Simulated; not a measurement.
The calculation used an electronic-structure code, DFT PBE, scalar-relativistic, plane waves, PAW. All cells share a 420 eV cutoff and Γ-centred k meshes spaced about 0.3 Å⁻¹ or finer (0.25 for metals, 2π included). No spin polarisation in the final relaxations.

All energies are static (0 K, no zero-point motion). All come from trial cells, and lower structures may exist.

Question: Which of these relaxed structures of YRu2Rh4 is the lowest in energy?
A. Space group P-3m1 (No. 164), trigonal, a = 2.794 Å, c = 15.828 Å. Y has 6 Y at 2.79 Å and 6 Rh at 3.03 Å; Ru is surrounded by 6 Rh at 2.64–2.67 Å and 6 Ru at 2.79 Å; around Rh on its first site lie 3 Ru at 2.67 Å, 6 Rh at 2.79 Å and 3 Y at 3.03 Å; Rh on its second site has 3 Ru at 2.64 Å and 9 Rh at 2.79 Å.
B. Space group Cmmm (No. 65), orthorhombic, a = 8.381 Å, b = 9.803 Å, c = 2.799 Å. Around Y lie 2 Y at 2.80 Å, 6 Rh at 3.00–3.14 Å and 8 Ru at 3.51 Å; Ru has 6 Rh at 2.51–2.61 Å, 2 Ru at 2.80 Å and 4 Y at 3.51 Å; Rh on a site of symmetry m2m is surrounded by 4 Ru at 2.61 Å, 6 Rh at 2.73–2.80 Å and 1 Y at 3.14 Å; Rh on a site of symmetry 2mm is surrounded by 2 Ru at 2.51 Å, 6 Rh at 2.73–2.80 Å, 2 Y at 3.00 Å and 1 Rh at 3.07 Å.
C. Space group I4/mmm (No. 139), tetragonal, a = 6.625 Å, c = 5.095 Å. Y has 4 Rh at 2.82 Å, 8 Rh at 3.16 Å and 8 Ru at 3.55 Å; Ru is surrounded by 2 Ru at 2.55 Å, 8 Rh at 2.71 Å and 4 Y at 3.55 Å; Rh has 4 Rh at 2.64–2.72 Å, 4 Ru at 2.71 Å, 1 Y at 2.82 Å and 2 Y at 3.16 Å.

Answer: C. It has space group I4/mmm (No. 139); the next, B, with space group Cmmm (No. 65), lies 0.33 eV/atom higher. Counting all near atoms (those within 1.25 times the shortest distance at each site; a plus sign parts nearer from farther groups; a slash parts the counts of unlike sites), the lowest has Y 4+8, Ru 10, Rh 9+2 and the next has Y 8, Ru 8, Rh 10+1/11.

With atoms moved at random, I4/mmm came back. Without a clear test, and held by symmetry: Cmmm and P-3m1.

Some candidate types were left out of the draw beforehand, so a known form may be missing.

Cost: 6 of the runs behind this (inputs of 7 atoms; 1 unconverged or failed) lasted 15 s to 1.8 min of wall time each (median 53 s), on one thread of Intel Xeon 6975P-C (Granite Rapids). Launch command: `dft run input.yaml --threads 1 --pin off --max-ram 2560MiB --backend cpu --events-out ev --progress --plain --runs-dir out`. The hosts were shared, so the times are rough. The program was a development build.
